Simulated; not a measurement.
Theory: DFT PBE, scalar-relativistic, plane waves, PAW. All cells share a 420 eV cutoff and Γ-centred k meshes spaced at most about 0.3 Å⁻¹ (about 0.25 or finer for metals, 2π included). No spin polarisation.

These are static total energies at zero pressure.

Question: Order these relaxed structures of Os4C by energy, lowest first, with the energy over the lowest of them.
1. Space group Im-3m (No. 229), cubic, a = 5.205 Å. Os has 2 C at 2.25 Å and 6 Os at 2.60 Å; around C lie 8 Os at 2.25 Å.
2. Space group Fd-3m (No. 227), cubic, a = 8.169 Å. Around Os lie 1 C at 1.95 Å, 3 Os at 2.59 Å and 6 Os at 2.90 Å; around C lie 4 Os at 1.95 Å.

Answer: 2 (0 meV/atom), 1 (694 meV/atom). Counting Os atoms around C (those within 1.25 times the shortest such distance or 1.15 times the sum of covalent radii): cell 2 has C 4; cell 1 has C 8. Both come from invented guesses. The lowest form computed isn't among them: it has space group P4mm (No. 99), 13.1 Å³/atom and lies 60 meV/atom below the best shown. Even the lowest of the cells shown lies +0.69 eV/atom against the elements.

These runs have no spin–orbit coupling, which can matter for Os. Cells relaxed within their symmetry can be saddle points. Some candidate types were left out of the draw beforehand, so a known form may be missing.
